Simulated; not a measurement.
## ZnF2 (fluorite): gap against strain (uniaxial along [111], other directions held)

ZnF2 in the fluorite structure, relaxed with r2SCAN, then strained (uniaxial along [111], other directions held; changes of length per length, axes as in the cell below) with the atoms relaxed again within the symmetry that is left. The symmetry is Fm-3m (No. 225, cubic); a = 4.985 Å in the conventional setting, 10.33 Å³ an atom. Around Zn lie 8 F at 2.16 Å; around F lie 4 Zn at 2.16 Å. The calculation is spin-unpolarised, and the structure need not be a phase that has been made.

```
Zn F
1.0
     0.00000    2.49265    2.49265
     2.49265    0.00000    2.49265
     2.49265    2.49265    0.00000
Zn F
1 2
Direct
  0.00000 0.00000 0.00000
  0.25000 0.25000 0.25000
  0.75000 0.75000 0.75000
```

Gaps are the least over each mesh (PBE 8×8×8, r2SCAN 8×8×8, HSE06 6×6×6 when unstrained) and the special points, which keep their unstrained names; stress is the change from the unstrained cell, compression positive.

| strain (%) | gap, PBE (eV) | gap, r2SCAN (eV) | gap, HSE06 (eV) | edges, HSE06 | stress along the strain, r2SCAN (GPa) | energy rise, r2SCAN (meV/atom) |
| --- | --- | --- | --- | --- | --- | --- |
| -2.0 | 3.660 | 4.400 | 6.030 | (0.245, -1/2, -1/4) → Γ | +3.10 | 1.9 |
| -1.23 | 3.621 | 4.360 | 5.983 | W → Γ | +1.82 | 0.7 |
| 0.0 | 3.559 | 4.298 | 5.911 | W → Γ | 0.00 | 0.0 |
| +3.89 | 3.392 | 4.126 | 5.713 | W → Γ | -4.19 | 5.7 |

Between zero and the nearest strains the slope of the HSE06 gap against strain is -0.058 eV per percent for negative and -0.051 for positive strain.

Where an edge lies off the special points, it is a point of the mesh or the k point where a search put PBE's edge or least direct gap, reused for the other functionals, whose own edges may lie a little apart.

Coordinates of k points refer to the reciprocal vectors of the primitive cell of the runs.

The meshes of the hybrids are coarse, so their gaps aren't converged to the digits shown.

Wall times with 3 atoms in the input: PBE single point (4 runs), 0.65 to 1.4 s each; r2SCAN single point (4 runs), 1.6 to 3.4 s each; HSE06 single point (4 runs), 18 to 46 s each. They ran on 4 threads of Arm Neoverse N1 (where recorded). Launch command of the longest: `dft run input.yaml --threads 4 --pin off --max-ram 4608MiB --backend cpu --events-out ev --progress --plain --runs-dir out`. Each time covers all that its run computed. Some hosts were shared with other jobs. The program was a development build.
